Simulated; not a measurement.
Na3P (BiF3 type), relaxed with r2SCAN. It is cubic, Fm-3m (No. 225); conventional cell a = 6.916 Å, 20.68 Å³ an atom. Na has 4 Na at 2.99 Å and 4 P at 2.99 Å; Na has 8 Na at 2.99 Å and 6 P at 3.46 Å; P has 14 Na at 2.99–3.46 Å.

```cif
data_structure
_symmetry_space_group_name_H-M 'Fm-3m'
_symmetry_Int_Tables_number 225
_cell_length_a 6.9162
_cell_length_b 6.9162
_cell_length_c 6.9162
_cell_angle_alpha 90.000
_cell_angle_beta 90.000
_cell_angle_gamma 90.000
_cell_volume 330.83
loop_
_atom_site_label
_atom_site_type_symbol
_atom_site_symmetry_multiplicity
_atom_site_Wyckoff_symbol
_atom_site_fract_x
_atom_site_fract_y
_atom_site_fract_z
_atom_site_occupancy
Na1 Na 8 c 0.25000 0.75000 0.75000 1
Na2 Na 4 b 0.50000 0.00000 0.00000 1
P1 P 4 a 0.00000 0.00000 0.00000 1
```

The questions ask for values computed with an electronic-structure code on this geometry. Note: simulated data, non-magnetic, for a generated structure that need not be the stable one.

Given (6×6×6 mesh): With LDA the gap is 0.52 eV and direct, at Γ.

Task: Estimate the gap with HSE06 on 4×4×4.

Result: The HSE06 gap is direct at Γ: 1.37 eV. The gap differs by +0.85 eV from LDA's.

Task: Estimate the gap with DDH-PBE0 on 4×4×4.

Result: The DDH-PBE0 gap is direct at Γ: 1.30 eV. The share of exact exchange is 0.121. The gap differs by +0.78 eV from LDA's.

Task: Roughly how does the cost of the LDA run (6×6×6) compare with r2SCAN's (6×6×6)?

Result: About 0.4 times as much (4 core-seconds against 10 core-seconds, on 2 threads of Arm Neoverse N1, on a shared host).

Task: What are ε∞ and the Born charges with r2SCAN?

Result: The electronic dielectric tensor ε∞ is 6.58 in all directions. Born charges, averaged over directions: Na +0.84 to +1.23, P -2.91 e.

The meshes of the hybrids are coarse, so their gaps aren't converged to the digits shown.
